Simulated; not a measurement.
## From formation energies to a reaction energy: YAl5N6

Level of theory: DFT PBE, scalar-relativistic, plane waves, PAW. All cells share a 420 eV cutoff and Γ-centred k meshes spaced at most about 0.3 Å⁻¹ (2π included). No spin polarisation.

The zero of energy is the elements' standard structures at the same level (N₂ as a molecule); no fitted shifts are applied.

Temperature and zero-point effects are left out.

A trial structure of YAl5N6 (reached from: Y and Al ordered on rock salt sites; relaxed: space group P4/mmm (No. 123), a = 3.082 Å, c = 12.461 Å) has a formation energy of -1.042 eV/atom. At its composition the lowest mixture among the elements and 9 reference phases computed alike (others may be missing) consists of these:

| phase | source | ΔE_f (eV/atom) |
| --- | --- | --- |
| AlN (P6_3mc) | COD | -1.368 |
| YN (Fm-3m) | textbook type | -1.699 |

Question: Write the balanced decomposition and find its energy per atom, per formula unit and per mole of formula units.

Answer: Balancing Y, Al and N gives YAl5N6 → 5 AlN + YN. The left side holds 12 atoms, and the products take 10/12 (AlN) and 2/12 (YN) of them. The mixture therefore lies at 10/12 × (-1.368) + 2/12 × (-1.699) = -1.423 eV/atom. The reaction energy is -1.423 − (-1.042) = -0.381 eV/atom. Times 12 atoms that is -4.572 eV per YAl5N6, and times 96.485 it is -441 kJ per mole of YAl5N6. Decomposition is downhill, so the trial structure is unstable against this mixture.
